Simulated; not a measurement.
Theory: DFT PBE, scalar-relativistic, plane waves, PAW. All cells share a 420 eV cutoff and Γ-centred k meshes spaced at most about 0.3 Å⁻¹ (about 0.25 or finer for metals, 2π included). No spin polarisation in the final relaxations.

Each of these unrelaxed guesses is relaxed in cell and atoms within its symmetry. A guess keeps its type if space group and coordination stay and the shape of the cell changes little (axis ratios within about 15 %, angles within 6°); the volume may change.

1. YMg2O2

```
Y Mg O
1.0
     3.39727    0.00000    0.00000
    -1.69864    2.94213    0.00000
     0.00000    0.00000    8.11878
Y Mg O
1 2 2
Direct
  0.00000 0.00000 0.00000
  0.33333 0.66667 0.83934
  0.66667 0.33333 0.16066
  0.66667 0.33333 0.65640
  0.33333 0.66667 0.34360
```

2. CdTeSe3

```
Cd Te Se
1.0
     3.34481    1.93113    4.26901
    -3.34481    1.93113    4.26901
     0.00000   -3.86225    4.26901
Cd Te Se
1 1 3
Direct
  0.00000 0.00000 0.00000
  0.50000 0.50000 0.50000
  0.76078 0.23922 0.00000
  0.00000 0.76078 0.23922
  0.23922 0.00000 0.76078
```

3. AlIn2Sb2As

```
Al In Sb As
1.0
     3.38290   -5.71144    0.00000
     3.38290    5.71144    0.00000
     0.00000    0.00000    3.61663
Al In Sb As
1 2 2 1
Direct
  0.00000 0.00000 0.00000
  0.50000 0.00000 0.50000
  0.00000 0.50000 0.50000
  0.67171 0.32829 0.00000
  0.32829 0.67171 0.00000
  0.50000 0.50000 0.50000
```

4. Si2GeC3

```
Si Ge C
1.0
     3.46328    0.00000    0.00000
    -1.73164    2.99929    0.00000
     0.00000    0.00000    8.48327
Si Ge C
2 1 3
Direct
  0.66667 0.33333 0.33333
  0.33333 0.66667 0.66667
  0.00000 0.00000 0.00000
  0.66667 0.33333 0.08333
  0.33333 0.66667 0.41667
  0.00000 0.00000 0.75000
```

**Question.** Which keep their type?

**Answer.** Guess 4 keeps its type.

```csv
guess,kept,start group,end group,V start (Å³/atom),V end,"b/a and c/a, end over start",nearest neighbours start,nearest neighbours end
1,no,P-3m1,P-3m1,16.2,14.2,"1.00, 1.07","Mg 6, O 3, Y 6","Mg 3, O 6, Y 6"
2,no,R32,R32,33.1,30.5,"1.00, 0.79","Cd 3, Se 1, Te 6","Cd 3, Se 3, Te 6"
3,no,Cmmm,Cmmm,23.3,30.1,"1.73, 1.40","Al 20, As 4, In 4, Sb 6","Al 8, As 4, In 2, Sb 6"
4,yes,P3m1,P3m1,14.7,11.1,"1.00, 1.00","C 4, Ge 4, Si 4","C 4, Ge 4, Si 4"
```

Neighbours count within 15 % of an atom's shortest distance; end groups are read at 0.02 Å (0.05 Å in metals).

These runs have no spin–orbit coupling, which can matter for Sb and Te. In YMg2O2 P-3m1 an odd number of electrons in the primitive cell allows no gap without spin; a larger cell or a magnetic state could open one. Cells relaxed within their symmetry can be saddle points.

Cost: 4 of the runs behind this (PBE cell relaxation; inputs of 5 to 6 atoms) needed 63 s to 5.5 min of wall time each, on one thread of various AMD EPYC and Arm Neoverse processors. Launch command: `dft run input.yaml --threads 1 --pin off --max-ram 2560MiB --backend cpu --events-out ev --progress --plain --runs-dir out`. The hosts were shared, so the times are rough. The program was a development build.
